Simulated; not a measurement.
These are results of an electronic-structure code, DFT PBE, scalar-relativistic, plane waves, PAW, not measurements. All cells share a 420 eV cutoff and Γ-centred k meshes spaced at most about 0.3 Å⁻¹ (about 0.25 or finer for metals, 2π included). Spin is collinear in cells that carry moments; the others ran without spin or lost their moments.

These are static total energies at zero pressure.

Two forms of Zn₃CdO were relaxed alike.

A. (parallel moments up to 1.2 μB)

```
CELL_PARAMETERS angstrom
5.02942 0.00000 0.00000
0.00000 5.02942 0.00000
0.00000 0.00000 5.02942
ATOMIC_POSITIONS crystal
Zn 0.50000 0.50000 0.00000
Zn 0.50000 0.00000 0.50000
Zn 0.00000 0.50000 0.50000
Cd 0.50000 0.50000 0.50000
O 0.00000 0.00000 0.00000
```

B. (no moments)

```
CELL_PARAMETERS angstrom
4.30031 0.00000 0.00000
0.00000 4.30031 0.00000
0.00000 0.00000 4.30031
ATOMIC_POSITIONS crystal
Zn 0.50000 0.00000 0.50000
Zn 0.50000 0.50000 0.00000
Zn 0.00000 0.50000 0.50000
Cd 0.00000 0.00000 0.00000
O 0.50000 0.50000 0.50000
```

Task: Which placement of the atoms is lower in energy, and by how much?

Result: B is lower, by 0.86 eV/atom. The two share one framework of sites and differ in which element sits where. A has the antiperovskite type, space group Pm-3m (No. 221), 25.4 Å³/atom and no gap on its mesh; B has the antiperovskite type, space group Pm-3m (No. 221), 15.9 Å³/atom and no gap. Counting Cd or Zn atoms around O (for each partner element, those within 1.25 times its shortest distance or 1.15 times the sum of covalent radii, where it is the nearest in units of that sum or under 1.3; the shortest distance is added where it is long for a bond), A has O 12 from 3.6 Å and B has O 6. Their magnetic states differ too. The denser one is the lower, and pressure would at first widen the difference. Both come from invented guesses. The lowest form computed isn't among them: it has space group R3m (No. 160), 16.3 Å³/atom and lies 234 meV/atom below the best shown.

The magnetic state reached may not be the lowest.
